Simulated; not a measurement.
**Structure search: one PtS candidate**

These are results of an electronic-structure code, DFT PBE, scalar-relativistic, plane waves, PAW, not measurements. Cutoff 420 eV, Gaussian smearing, Γ-centred meshes. Cell and atoms relax first on a coarse mesh and then on a finer one. In between, the cell is made exact in the group found at 0.06 Å. In metals the finer mesh still leaves noise of several meV/atom or more. The steps can't lower the symmetry of their start. No spin polarisation.

The cell of PtS is invented: close-packed anion layers stacked AB, with sites between them filled layer by layer (P6_3/mmc, No. 194) (elements of the layers in order: S S). The dimensions are guesses.

```cif
data_structure
_symmetry_space_group_name_H-M 'P 1'
_symmetry_Int_Tables_number 1
_cell_length_a 3.5723
_cell_length_b 3.5723
_cell_length_c 5.8857
_cell_angle_alpha 90.000
_cell_angle_beta 90.000
_cell_angle_gamma 120.000
_cell_volume 65.05
loop_
_atom_site_label
_atom_site_type_symbol
_atom_site_fract_x
_atom_site_fract_y
_atom_site_fract_z
_atom_site_occupancy
Pt1 Pt 0.00000 0.00000 0.00000 1
Pt2 Pt 0.00000 0.00000 0.50000 1
S1 S 0.33333 0.66667 0.75000 1
S2 S 0.66667 0.33333 0.25000 1
```

Formation energies are uncorrected and refer to the elements' standard structures at the same level.

Q: What does it relax into?

A: The symmetry stays P6_3/mmc (No. 194). The end has the nickel arsenide type. The volume per atom grows by 3.8 %, from 16.3 to 16.9 Å³. The shortest distance goes from 2.53 Å (Pt–S) to 2.57 Å (Pt–S). Conventional cell: a = 3.742 Å, c = 5.568 Å. Around Pt lie 6 S at 2.57 Å and 2 Pt at 2.78 Å; around S lie 6 Pt at 2.57 Å.

```yaml
crystal:
  lattice:
    - [3.74214, 0.00000, 0.00000]
    - [-1.87107, 3.24079, 0.00000]
    - [0.00000, 0.00000, 5.56844]
  atoms:
    - { symbol: Pt, position: [0.00000, 0.00000, 0.00000] }
    - { symbol: Pt, position: [0.00000, 0.00000, 0.50000] }
    - { symbol: S, position: [0.33333, 0.66667, 0.75000] }
    - { symbol: S, position: [0.66667, 0.33333, 0.25000] }
```

Q: Give its energy and gap.

A: The formation energy is +0.08 eV/atom. The gap on the 15×15×8 mesh of the 4-atom cell is 0 eV (a metal).

The separate elements lie lower, so it is unstable against them.

The last run used Gaussian smearing of 0.10 eV. These runs have no spin–orbit coupling, which can matter for Pt. The reference form of S is held partly by dispersion forces, which this level lacks. Symmetry constrained the relaxation, so the result can be a saddle point.

Wall times with 4 atoms in the input, where recorded: PBE single point, 2 s; PBE cell relaxation (2 runs), 14 to 67 s each. They ran on one thread of Arm Neoverse V1. Launch command: `dft run input.yaml --threads 1 --pin off --max-ram 2048MiB --backend cpu --events-out ev --progress --plain --runs-dir out`. This isn't a like-for-like benchmark. The hosts were shared, and the program was a development build.
